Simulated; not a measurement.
An input:

```yaml
crystal:
  lattice:
    - [3.1586738339, 0.0, 0.0]
    - [-1.5793369169, 2.7354917824, 0.0]
    - [0.0, 0.0, 5.0047294467]
  atoms:
    - { symbol: Hf, position: [0.3333333333, 0.6666666667, 0.25] }
    - { symbol: Hf, position: [0.6666666667, 0.3333333333, 0.75] }
hamiltonian:
  xc: pbesol
  pseudopotentials:
    kind: paw
    paw:
      Hf: "pseudopotentials/Hf.paw"
basis:
  ecutwfc: 420
  fft_grid_basis: typed
kpoints:
  mp_grid: { grid: [19, 19, 10], shift: [0, 0, 0] }
magnetization:
  spin_polarized: false
scf:
  occupations: { method: fermi_dirac, width: 0.1 }
```

Output

```
Warning: the record states the generating functional pbe (its physics header spells it `PBE`), which answers neither for hamiltonian.xc's functional nor for the pbesol family's — results may be inconsistent (PPs are generated against a specific XC)
Engine: dft, x86_64-unknown-linux-gnu
Pseudopotentials: kind: paw
Pseudopotential: Hf, paw, valence charge 26, recommended cutoff 420 eV (normal) 
Functional definition: PBEsol
  exchange = pbesol_x
  correlation = pbesol_c
Crystal: 2 atoms, lattice volume = 43.243 Å³
Basis set: ecut = 420 eV, 845 PW (Γ)
Bands: 32, of which v1, the nominal top of the filled ones, is band 26 counted from 1 (25 counted from 0)
Symmetry: 24 space group operations
Space group: P63/mmc (ITA 194), of the structure as read, at distance tolerance 3.5e-5 Å
k-points: 240 of 3610
Non-local potential: Hf, projectors of the file, l = 0: 3, l = 1: 2, l = 2: 2, l = 3: 3
PAW form: soft (Blöchl's): semilocal exchange-correlation on the pseudo side does not see the compensation charge
PAW frozen core: Hf, regenerated for the run's functional, and the local potential with it (the file was generated under x = pbe(κ = 0.804, μ = 0.2195149727645171), c = pbe(β = 0.06672455060314922))
PAW one-centre angular grid: Hf, 590 points (default); XC on 64 Gauss nodes
Initial density: superposition of atomic densities (neutral atoms: chi_scale 0, normalization atom), corrected by the library's trained network
Initial wavefunctions: pseudopotential atomic-orbital guess
Functional: x = pbesol(κ = 0.804, μ = 0.12345679012345678), c = pbesol(β = 0.046)
SCF iter   1: F=—  HF=-31196.076479 eV  |F-HF|=—  |Δ(HF+E_count)|=         —  Δρ=2.96e-3  dr2=1.59e-3  ethr=1.77e-3  ⟨swp⟩=4.5  Hψ=25377  notcnv=0
SCF iter   2: F=—  HF=-31196.076990 eV  |F-HF|=—  |Δ(HF+E_count)|=   5.11e-4  Δρ=1.71e-3  dr2=4.78e-4  ethr=3.06e-6  ⟨swp⟩=2.0  Hψ=14844  notcnv=0
SCF iter   3: F=—  HF=-31196.077194 eV  |F-HF|=—  |Δ(HF+E_count)|=   2.04e-4  Δρ=7.31e-4  dr2=1.39e-4  ethr=9.19e-7  ⟨swp⟩=2.0  Hψ=11040  notcnv=0
SCF iter   4: F=—  HF=-31196.077184 eV  |F-HF|=—  |Δ(HF+E_count)|=   1.01e-5  Δρ=1.47e-4  dr2=6.55e-6  ethr=2.67e-7  ⟨swp⟩=2.0  Hψ=13442  notcnv=0
SCF iter   5: F=—  HF=-31196.077188 eV  |F-HF|=—  |Δ(HF+E_count)|=   3.96e-6  Δρ=3.86e-5  dr2=3.57e-7  ethr=1.26e-8  ⟨swp⟩=2.0  Hψ=13938  notcnv=0
SCF iter   6: F=-31196.077188 eV  HF=-31196.077188 eV  |F-HF|=2.49e-8  |Δ(HF+E_count)|=   1.92e-8  Δρ=1.26e-5  dr2=4.31e-8  ethr=1.92e-10  ⟨swp⟩=3.2  Hψ=20045  notcnv=0
SCF 1 converged in 6 iterations: F = -31196.077188 eV  dr2 = 4.31e-8
SCF converged after 6 iterations
Free energy (F): -31196.077188 eV
Harris-Foulkes:  -31196.077188 eV  (|F-HF|=2.49e-8)
Internal energy: -31196.021888 eV  (E = F + TS)
E sigma→0 (E₀):  -31196.049538 eV
Entropy (-TS):   -0.055300 eV (-27.650 meV/atom)
Fermi energy:    20.479648 eV
--- Per-component energies (eV) ---
  E_band       = 108.104792
  E_kinetic    = 851.358232
  E_local      = -9972.459107  (includes V_loc(G=0)·N_el)
  E_nonlocal   = -2477.142791
  E_hartree    = 4701.485730
  E_xc         = -596.322239
  E_vxc        = -532.981217  (∫ρ·V_xc dr)
  E_paw        = -13615.289761  (= ΣΔE_a)
  E_vpaw       = 2836.378460  (= ΣTr[D̂ρ^β])
  E_aug_tail   = -0.000003  (compensation charges beyond the density's cutoff)
  E_ewald      = -10090.154132
  E_core_change = 2.502183  (= ΣΔE_core)
  E_smearing   = -0.055300  (= −TS)
  E_closure    = 0.000000  (closes the sum)
  Σ components = -31196.077188   (vs F -31196.077188, Δ=0.00e0)
```

The run behind this (2 atoms in its input) took 17 s of wall time on one thread (processor not recorded). The program was a development build.
